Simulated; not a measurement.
ThCo₅ in the CaCu5-type structure

The computed numbers are results of PBE, scalar-relativistic (collinear spin) in a plane-wave PAW code at 420 eV, Γ-centred 8×8×8 mesh, 0.05 eV Gaussian smearing; PAW files: the program's generated set soft_2.

```xyz
6
Lattice="4.9464 0.0000 0.0000 -2.4732 4.2837 0.0000 0.0000 0.0000 4.0122" Properties=species:S:1:pos:R:3 pbc="T T T"
Th    0.0000    0.0000    0.0000
Co    0.0000    2.8558    0.0000
Co    2.4732    1.4279    0.0000
Co    2.4732    0.0000    2.0061
Co    1.2366    2.1419    2.0061
Co   -1.2366    2.1419    2.0061
```

The start was a prototype's sites filled with these elements; the Crystallography Open Database holds the compound in this structure.

The geometry is fixed. Moments are started on Co in several ways. Signs follow the order of those atoms.

The starts:
- ferromagnetic
- no spin polarisation
- ferrimagnetic in the cell, signs ++---
- ferrimagnetic in the cell, signs +++--
- ferrimagnetic in the cell, signs +-++-
- small parallel moments

Question: Which start ends lowest, and how far above it lies the solution without spin polarisation?

Answer: Lowest, alike within 0.5 meV/atom: ferromagnetic; ferrimagnetic in the cell, signs ++--- (which ended parallel); ferrimagnetic in the cell, signs +++-- (which ended parallel); ferrimagnetic in the cell, signs +-++- (which ended parallel); small parallel moments (which grew into the full parallel moments). Without spin polarisation the energy is 73 meV/atom higher.

```json
{"start": "ferromagnetic", "largest typed moment (μB)": "1.60", "ΔE (meV/atom)": "0.0", "gap on the mesh (eV)": "metal", "P (GPa)": "0.0", "final spin moments (μB)": "Th -0.19; Co 1.32, 1.46"}
{"start": "no spin polarisation", "largest typed moment (μB)": "0.00", "ΔE (meV/atom)": "73.3", "gap on the mesh (eV)": "metal", "P (GPa)": "-6.1", "final spin moments (μB)": "none"}
{"start": "ferrimagnetic in the cell, signs ++---", "largest typed moment (μB)": "1.50", "ΔE (meV/atom)": "0.0", "gap on the mesh (eV)": "metal", "P (GPa)": "0.0", "final spin moments (μB)": "Th -0.19; Co 1.32, 1.46"}
{"start": "ferrimagnetic in the cell, signs +++--", "largest typed moment (μB)": "1.50", "ΔE (meV/atom)": "0.0", "gap on the mesh (eV)": "metal", "P (GPa)": "0.0", "final spin moments (μB)": "Th -0.19; Co 1.32, 1.46"}
{"start": "ferrimagnetic in the cell, signs +-++-", "largest typed moment (μB)": "1.50", "ΔE (meV/atom)": "0.0", "gap on the mesh (eV)": "metal", "P (GPa)": "0.0", "final spin moments (μB)": "Th -0.19; Co 1.32, 1.46"}
{"start": "small parallel moments", "largest typed moment (μB)": "0.50", "ΔE (meV/atom)": "0.0", "gap on the mesh (eV)": "metal", "P (GPa)": "0.0", "final spin moments (μB)": "Th -0.19; Co 1.32, 1.46"}
```

These starts lost their opposed signs and ended with parallel moments: ferrimagnetic in the cell, signs ++---; ferrimagnetic in the cell, signs +++--; ferrimagnetic in the cell, signs +-++-.

Without spin polarisation the pressure is 6.1 GPa lower than in the lowest state, so the magnetic solution wants the larger cell.

Only orders that fit these small cells were tried, so the real crystal's order may be another.

No spin–orbit coupling, a notable omission for heavy elements. Site moments are of spin, integrated over atomic spheres.

Timing: 7 of the runs behind this (inputs of 6 atoms) took 3.2 to 85 s of wall time each (median 26 s), on 4 threads of Arm Neoverse V2. Of these: PBE single point (5 runs), 3.2 to 85 s each; PBE fixed-volume relaxation, 26 s. Launch command: `dft run input.yaml --threads 4 --pin off --max-ram 6144MiB --backend cpu --events-out ev --progress --plain --runs-dir out`. Each time covers all that its run computed. The hosts were shared, and the program was a development build.
